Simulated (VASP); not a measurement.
# Bi: saddle point by the improved dimer method

Bi, defect, 15 atoms in the cell. PBE, improved dimer method; PAW potentials Bi_d (PBE set).

Path: a Bi atom hops into a neighbouring Bi vacancy; Atoms free in the vibrations (from 0): 4, 5, 10, 12, 13.

## Input

INCAR.step1:
```
SYSTEM = Bi
PREC = Accurate
ENCUT = 250
EDIFF = 1E-7
ISMEAR = 1
SIGMA = 0.1
LREAL = .FALSE.
LASPH = .TRUE.
NELM = 100
ALGO = Normal
LWAVE = .FALSE.
LCHARG = .FALSE.
ISYM = 0
KPAR = 8
IBRION = 2
NSW = 100
ISIF = 2
EDIFFG = -0.005
POTIM = 0.5
```

INCAR.step2, as INCAR.step1 but for:
```
- EDIFF = 1E-7
- EDIFFG = -0.005
+ EDIFF = 1E-6
+ EDIFFG = -0.02
```

INCAR.step3, as INCAR.step2 but for:
```
- IBRION = 2
- NSW = 100
- ISIF = 2
- POTIM = 0.5
+ IBRION = 44
+ NSW = 300
```

INCAR.step4, as INCAR.step3 but for:
```
- EDIFF = 1E-6
- IBRION = 44
- NSW = 300
- EDIFFG = -0.02
+ EDIFF = 1E-7
+ IBRION = 5
+ NFREE = 2
+ POTIM = 0.015
+ NSW = 1
```

KPOINTS:
```
k-points
0
Gamma
  3 3 3
```

POSCAR.step1:
```
Bi
1.0
    4.5350000000      2.6182834708      7.8760000000
   -4.5350000000      2.6182834708      7.8760000000
    0.0000000000     -5.2365669416      7.8760000000
Bi
15
Direct
    0.3830000000      0.3830000000      0.8830000000
    0.3830000000      0.8830000000      0.3830000000
    0.3830000000      0.8830000000      0.8830000000
    0.8830000000      0.3830000000      0.3830000000
    0.8830000000      0.3830000000      0.8830000000
    0.8830000000      0.8830000000      0.3830000000
    0.8830000000      0.8830000000      0.8830000000
    0.1170000000      0.1170000000      0.1170000000
    0.1170000000      0.1170000000      0.6170000000
    0.1170000000      0.6170000000      0.1170000000
    0.1170000000      0.6170000000      0.6170000000
    0.6170000000      0.1170000000      0.1170000000
    0.6170000000      0.1170000000      0.6170000000
    0.6170000000      0.6170000000      0.1170000000
    0.6170000000      0.6170000000      0.6170000000
```

POSCAR.step2:
```
Bi
1.0
    4.5350000000      2.6182834708      7.8760000000
   -4.5350000000      2.6182834708      7.8760000000
    0.0000000000     -5.2365669416      7.8760000000
Bi
15
Direct
    0.3830000000      0.3830000000      0.8830000000
    0.3830000000      0.8830000000      0.3830000000
    0.3830000000      0.8830000000      0.8830000000
    0.8830000000      0.3830000000      0.3830000000
    0.8830000000      0.3830000000      0.8830000000
    0.8830000000      0.8830000000      0.3830000000
    0.8830000000      0.8830000000      0.8830000000
    0.1170000000      0.1170000000      0.1170000000
    0.1170000000      0.1170000000      0.6170000000
    0.1170000000      0.6170000000      0.1170000000
    0.3830000000      0.3830000000      0.3830000000
    0.6170000000      0.1170000000      0.1170000000
    0.6170000000      0.1170000000      0.6170000000
    0.6170000000      0.6170000000      0.1170000000
    0.6170000000      0.6170000000      0.6170000000
```

POSCAR.step3:
```
Bi                                      
1.0
    4.5350000000      2.6182834708      7.8760000000
   -4.5350000000      2.6182834708      7.8760000000
    0.0000000000     -5.2365669416      7.8760000000
Bi
15
Direct
    0.3770422984      0.3712177378      0.9019481448
    0.3734309565      0.8955806177      0.3795875054
    0.3743921320      0.8922408948      0.8886724707
    0.8820829964      0.3811154665      0.3875806293
    0.8910269626      0.4166605409      0.8568395220
    0.8929414805      0.8573039620      0.4163556747
    0.8611664444      0.8870992112      0.8899742013
    0.1061679759      0.1233520122      0.1246789416
    0.1087441863      0.1234675752      0.6368627103
    0.1067649703      0.6377340503      0.1222069878
    0.2392838653      0.5103903557      0.5095498106
    0.6247194686      0.1257129635      0.1266425766
    0.5832769055      0.1659145971      0.5949444952
    0.5862907377      0.6029817394      0.1590793577
    0.6052714097      0.6266489922      0.6297788450

   -0.0132532124     -0.0582932808      0.0019950356
   -0.0571105545      0.0176722296      0.0019957957
   -0.1017795220     -0.0587621531      0.0117466878
   -0.0819716812     -0.0473256897      0.0203150245
   -0.0373039012      0.2015333942      0.0820650056
    0.1558886188     -0.1330772845      0.0820678143
   -0.1258293946     -0.0726459577      0.0814778877
   -0.1001452860     -0.0578200677      0.0161602088
   -0.0580688343      0.0164113154      0.0024149832
   -0.0148240895     -0.0584945871      0.0024155755
    0.5249297605      0.3030680888     -0.5684894999
   -0.1242584355     -0.0717379407      0.0836675054
    0.1536780809     -0.1336874047      0.0807188751
   -0.0389381368      0.1999306604      0.0807182105
   -0.0810134123     -0.0467713226      0.0207308900
```

POSCAR.step4:
```
Bi
1.0
    4.5350000000      2.6182834708      7.8760000000
   -4.5350000000      2.6182834708      7.8760000000
    0.0000000000     -5.2365669416      7.8760000000
Bi
15
Selective dynamics
Direct
    0.3708756716      0.3845937957      0.8951911795  F F F
    0.3715768439      0.8943926051      0.3854082184  F F F
    0.3772733973      0.8898128190      0.8898830790  F F F
    0.8752999849      0.3891984184      0.3893312019  F F F
    0.8804104233      0.4051812631      0.8742509439  T T T
    0.8792977241      0.8737467217      0.4058110517  T T T
    0.8518222850      0.8907720886      0.8913039845  F F F
    0.1047824945      0.1248411281      0.1262218476  F F F
    0.1100325429      0.1222218615      0.6310231703  F F F
    0.1099449168      0.6311309373      0.1219883485  F F F
    0.2410903685      0.5077002689      0.5094959640  T T T
    0.6299636961      0.1250869945      0.1254775483  F F F
    0.6015463108      0.1418658322      0.6110875555  T T T
    0.6017692807      0.6114029208      0.1414967034  T T T
    0.6069168496      0.6254730617      0.6267310762  F F F
```

POSCAR.step5:
```
Bi
1.0
    4.5350000000      2.6182834708      7.8760000000
   -4.5350000000      2.6182834708      7.8760000000
    0.0000000000     -5.2365669416      7.8760000000
Bi
15
Selective dynamics
Direct
    0.3809710698      0.3809709254      0.8869291693  F F F
    0.3809709224      0.8869292435      0.3809709747  F F F
    0.3955956034      0.8801429601      0.8801429901  F F F
    0.8869292054      0.3809708458      0.3809710441  F F F
    0.8801429533      0.3955955785      0.8801430106  T T T
    0.8801429693      0.8801429910      0.3955956527  T T T
    0.8756448707      0.8756446029      0.8756449110  F F F
    0.1177505980      0.1177506170      0.1177505793  F F F
    0.1125332759      0.1125332581      0.6387607871  F F F
    0.1125334214      0.6387606233      0.1125333815  F F F
    0.1831417936      0.5761461009      0.5761460458  T T T
    0.6387607580      0.1125332956      0.1125332852  F F F
    0.5761458167      0.1831421473      0.5761457919  T T T
    0.5761460221      0.5761460668      0.1831417763  T T T
    0.6195907200      0.6195907439      0.6195906002  F F F
```

Commands (each step's output is kept before the next begins):
```
cat potpaw_PBE.64/Bi_d/POTCAR > POTCAR
cp INCAR.step1 INCAR
cp POSCAR.step1 POSCAR
mpirun -np 8 vasp_std > vasp.out
cp INCAR.step2 INCAR
cp POSCAR.step2 POSCAR
mpirun -np 8 vasp_std > vasp.out
# the block under the positions in POSCAR is the starting axis: the straight line between the two relaxed ends
cp INCAR.step3 INCAR
cp POSCAR.step3 POSCAR
mpirun -np 8 vasp_std > vasp.out
# POSCAR: the saddle point
cp INCAR.step4 INCAR
cp POSCAR.step4 POSCAR
mpirun -np 8 vasp_std > vasp.out
# POSCAR: the relaxed minimum
cp POSCAR.step5 POSCAR
mpirun -np 8 vasp_std > vasp.out
```

## Result

- Barrier (eV): 0.036
- Barrier with zero-point energies (eV): 0.033
- Imaginary frequency (cm⁻¹): 26
- Imaginary modes at the saddle: 1
- Attempt frequency (THz): 1.7
- Force evaluations of the dimer: 44
- Largest force left (eV/Å): 0.0166

Vibrations (cm⁻¹; a negative value is imaginary):

| Mode | Minimum | Saddle |
|---|---|---|
| 1 | 74 | 89 |
| 2 | 70 | 88 |
| 3 | 68 | 69 |
| 4 | 67 | 67 |
| 5 | 66 | 65 |
| 6 | 62 | 64 |
| 7 | 57 | 53 |
| 8 | 52 | 49 |
| 9 | 52 | 48 |
| 10 | 49 | 44 |
| 11 | 41 | 30 |
| 12 | 40 | 29 |
| 13 | 38 | 23 |
| 14 | 22 | 21 |
| 15 | 19 | -26 |

The cell is Bi (16 atoms) with one Bi atom missing.

Limits: the cell holds 15 atoms, so the vacancy or interstitial meets its own images and the barrier isn't that of a lone defect; the attempt frequency counts five atoms alone, the hopping one and four around it, while all others are held.

VASP 6.6.1 took 11963 s on 8 cores (AMD EPYC 7R13 (Zen 3)), a shared host.
